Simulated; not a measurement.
input.yaml

```yaml
crystal:
  lattice:
    - [-1.2241872794, 1.2241872794, 1.2241872794]
    - [1.2241872794, -1.2241872794, 1.2241872794]
    - [1.2241872794, 1.2241872794, -1.2241872794]
  atoms:
    - { symbol: C, position: [0.0, 0.0, 0.0] }
hamiltonian:
  xc: revpbe
  pseudopotentials:
    kind: paw
    paw:
      C: "pseudopotentials/C.paw"
basis:
  ecutwfc: 420
  fft_grid_basis: typed
kpoints:
  mp_grid: { grid: [21, 21, 21], shift: [0, 0, 0] }
magnetization:
  spin_polarized: false
scf:
  occupations: { method: fermi_dirac, width: 0.1 }
  lower_state_search: "off"
output:
  stress: true
```

Output

```
Engine: dft, aarch64-unknown-linux-gnu
Pseudopotentials: kind: paw
Pseudopotential: C, paw, valence charge 4, recommended cutoff 420 eV (normal) 
Functional definition: revPBE
  parameter kappa = 1.245
  parameter beta = 0.06672455060314922
  exchange = pbe_x(kappa = kappa, mu = beta*pi^2/3)
  correlation = pbe_c(beta = beta)
Crystal: 1 atoms, lattice volume = 7.338 Å³
Basis set: ecut = 420 eV, 141 PW (Γ)
Bands: 6, of which v1, the nominal top of the filled ones, is band 2 counted from 1 (1 counted from 0)
Symmetry: 48 space group operations
Space group: Im-3m (ITA 229), of the structure as read, at distance tolerance 1.9e-5 Å
k-points: 286 of 9261
Non-local potential: C, projectors of the file, l = 0: 2, l = 1: 2, l = 2: 1
PAW form: soft (Blöchl's): semilocal exchange-correlation on the pseudo side does not see the compensation charge
PAW frozen core: C, regenerated for the run's functional, and the local potential with it (the file was generated under x = pbe(κ = 0.804, μ = 0.2195149727645171), c = pbe(β = 0.06672455060314922))
PAW one-centre angular grid: C, 110 points (default); XC on 64 Gauss nodes
Initial density: superposition of atomic densities (neutral atoms: chi_scale 0, normalization atom), corrected by the library's trained network
Initial wavefunctions: pseudopotential atomic-orbital guess
Functional: x = revpbe(κ = 1.245, μ = 0.2195149727645171), c = pbe(β = 0.06672455060314922)
SCF iter   1: F=—  HF=-247.517586 eV  |F-HF|=—  |Δ(HF+E_count)|=         —  Δρ=3.57e-3  dr2=3.54e-4  ethr=1.77e-3  ⟨swp⟩=5.0  Hψ=13099  notcnv=0
SCF iter   2: F=—  HF=-247.517284 eV  |F-HF|=—  |Δ(HF+E_count)|=   3.02e-4  Δρ=2.04e-3  dr2=1.41e-4  ethr=8.85e-6  ⟨swp⟩=1.1  Hψ=4027  notcnv=0
SCF iter   3: F=—  HF=-247.517310 eV  |F-HF|=—  |Δ(HF+E_count)|=   2.64e-5  Δρ=1.12e-3  dr2=5.94e-5  ethr=3.52e-6  ⟨swp⟩=2.0  Hψ=2242  notcnv=0
SCF iter   4: F=—  HF=-247.517292 eV  |F-HF|=—  |Δ(HF+E_count)|=   1.83e-5  Δρ=4.79e-4  dr2=1.11e-5  ethr=1.48e-6  ⟨swp⟩=1.0  Hψ=1671  notcnv=0
SCF iter   5: F=—  HF=-247.517288 eV  |F-HF|=—  |Δ(HF+E_count)|=   3.88e-6  Δρ=9.68e-5  dr2=4.57e-7  ethr=2.77e-7  ⟨swp⟩=2.0  Hψ=2158  notcnv=0
SCF iter   6: F=-247.517288 eV  HF=-247.517288 eV  |F-HF|=5.74e-9  |Δ(HF+E_count)|=   1.52e-7  Δρ=1.66e-5  dr2=1.36e-8  ethr=2.50e-9  ⟨swp⟩=3.3  Hψ=3860  notcnv=0
SCF 1 converged in 6 iterations: F = -247.517288 eV  dr2 = 1.36e-8
SCF converged after 6 iterations
Free energy (F): -247.517288 eV
Harris-Foulkes:  -247.517288 eV  (|F-HF|=5.74e-9)
Internal energy: -247.503496 eV  (E = F + TS)
E sigma→0 (E₀):  -247.510392 eV
Entropy (-TS):   -0.013792 eV (-13.792 meV/atom)
Fermi energy:    10.089514 eV
--- Per-component energies (eV) ---
  E_band       = 12.777461
  E_kinetic    = 77.107200
  E_local      = -42.780032  (includes V_loc(G=0)·N_el)
  E_nonlocal   = 27.863254
  E_hartree    = 5.553596
  E_xc         = -45.886120
  E_vxc        = -56.679995  (∫ρ·V_xc dr)
  E_paw        = -98.122099  (= ΣΔE_a)
  E_vpaw       = -3.839689  (= ΣTr[D̂ρ^β])
  E_aug_tail   = 0.000001  (compensation charges beyond the density's cutoff)
  E_ewald      = -171.227630
  E_core_change = -0.011667  (= ΣΔE_core)
  E_smearing   = -0.013792  (= −TS)
  E_closure    = 0.000000  (closes the sum)
  Σ components = -247.517288   (vs F -247.517288, Δ=0.00e0)
--- Stress (GPa, compression-positive) ---
      -11.429690       0.000000       0.000000
        0.000000     -11.429690       0.000000
        0.000000       0.000000     -11.429690
  P = ⅓ Tr σ = -11.4297 GPa (-114.297 kbar)
```

The revPBE equation of state behind this took 0.71 s of wall time on 2 threads (processor not recorded). The program was a development build.
